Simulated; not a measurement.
**What a trial cell of YCu relaxes into**

Computed with DFT PBE, scalar-relativistic, plane waves, PAW.

YCu was placed on the FeSi (B20) structure type (P2_13, No. 198), with Y in place of Fe, Cu in place of Si, at a guessed volume.

The final relaxation ran on this input, with the default PAW datasets:

```yaml
crystal:
  lattice:
    - [5.625650428, 0.0, 0.0]
    - [0.0, 5.625650428, 0.0]
    - [0.0, 0.0, 5.625650428]
  atoms:
    - { symbol: "Y", position: [0.1870017305, 0.1870017305, 0.1870017305] }
    - { symbol: "Y", position: [0.3129982695, 0.8129982695, 0.6870017305] }
    - { symbol: "Y", position: [0.6870017305, 0.3129982695, 0.8129982695] }
    - { symbol: "Y", position: [0.8129982695, 0.6870017305, 0.3129982695] }
    - { symbol: Cu, position: [0.8276400804, 0.8276400804, 0.8276400804] }
    - { symbol: Cu, position: [0.6723599196, 0.1723599196, 0.3276400804] }
    - { symbol: Cu, position: [0.3276400804, 0.6723599196, 0.1723599196] }
    - { symbol: Cu, position: [0.1723599196, 0.3276400804, 0.6723599196] }
basis:
  ecutwfc: 420
kpoints:
  mp_grid: { grid: [8, 8, 8] }
hamiltonian:
  xc: pbe
scf:
  occupations: { method: gaussian, width: 0.1 }
output:
  forces: true
  stress: true
  eigenvalues: true
relax:
  adjacent_minimum: "off"
  f_tol: 0.01
  max_steps: 80
  cell: { stress_tol: 0.05 }
```

Launched as:

```bash
dft run input.yaml --threads 1 --pin off --max-ram 2560MiB --backend cpu --events-out ev --progress --plain --runs-dir out
```

It took 2.2 min on 1 thread of Intel(R) Xeon(R) 6975P-C (Granite Rapids), on a shared host, peak memory 0.72 GiB.

End of the output:

```
SCF converged after 6 iterations
Free energy (F): -41896.107397 eV
Harris-Foulkes:  -41896.107397 eV  (|F-HF|=7.28e-12)
Internal energy: -41896.071011 eV  (E = F + TS)
E sigma→0 (E₀):  -41896.089204 eV
Entropy (-TS):   -0.036385 eV (-4.548 meV/atom)
Fermi energy:    11.230164 eV
--- Per-component energies (eV) ---
  E_band       = -2274.180125
  E_kinetic    = 2418.958442
  E_local      = -23548.316144  (includes V_loc(G=0)·N_el)
  E_nonlocal   = 1748.786150
  E_hartree    = 10186.454081
  E_xc         = -1049.673477
  E_vxc        = -1255.717910  (∫ρ·V_xc dr)
  E_paw        = -17947.302018  (= ΣΔE_a)
  E_vpaw       = -2010.800300  (= ΣTr[D̂ρ^β])
  E_aug_tail   = 0.001078  (compensation charges beyond the density's cutoff)
  E_ewald      = -13704.979124
  E_smearing   = -0.036385  (= −TS)
  E_closure    = 0.000000  (closes the sum)
  Σ components = -41896.107397   (vs F -41896.107397, Δ=0.00e0)
--- Forces (eV/Å), atoms counted from 1 ---
  atom   1  Y     -0.00064234    -0.00064234    -0.00064234
  atom   2  Y      0.00064234     0.00064234    -0.00064234
  atom   3  Y     -0.00064234     0.00064234     0.00064234
  atom   4  Y      0.00064234    -0.00064234     0.00064234
  atom   5  Cu     0.00036038     0.00036038     0.00036038
  atom   6  Cu    -0.00036038    -0.00036038     0.00036038
  atom   7  Cu     0.00036038    -0.00036038    -0.00036038
  atom   8  Cu    -0.00036038     0.00036038    -0.00036038
  max |Σ_I F_I| component: 6.26e-17 eV/Å
--- Stress (GPa, compression-positive) ---
        0.014829       0.000000       0.000000
        0.000000       0.014829       0.000000
        0.000000       0.000000       0.014829
  P = ⅓ Tr σ = 0.0148 GPa (0.148 kbar)
--- Relaxed structure (4 steps of the walk, 4 accepted, 1 SCFs on fresh bases) ---
  F+E_penalty+E_count = -41896.10739661 eV   max|allowed force component| = 6.423e-4 eV/Å   (the final SCF, on the basis selected at the relaxed cell)
  cell:  # Å, volume = 178.6264 Å³
    - [5.631817, 0.000000, 0.000000]
    - [0.0, 5.631817, 0.000000]
    - [0.000000, 0.000000, 5.631817]
  atoms:
    - { symbol: Y, position: [0.188109, 0.188109, 0.188109] }
    - { symbol: Y, position: [0.311891, 0.811891, 0.688109] }
    - { symbol: Y, position: [0.688109, 0.311891, 0.811891] }
    - { symbol: Y, position: [0.811891, 0.688109, 0.311891] }
    - { symbol: Cu, position: [0.822767, 0.822767, 0.822767] }
    - { symbol: Cu, position: [0.677233, 0.177233, 0.322767] }
    - { symbol: Cu, position: [0.322767, 0.677233, 0.177233] }
    - { symbol: Cu, position: [0.177233, 0.322767, 0.677233] }
```

Absolute energies hang on the potentials; compare differences alone.

The result has space group P2_13 (No. 198). Around Y lie 6 Cu at 2.86–2.98 Å, 1 Cu at 3.56 Å and 6 Y at 3.59 Å; Cu has 6 Y at 2.86–2.98 Å, 6 Cu at 3.55 Å and 1 Y at 3.56 Å.

Against the elements it lies at -0.09 eV/atom. The zero of energy is the elements' standard structures at the same level; no fitted shifts are applied.

The k mesh leaves about 4 meV/atom of noise in metals.

A structure relaxed within its symmetry needn't be a true minimum.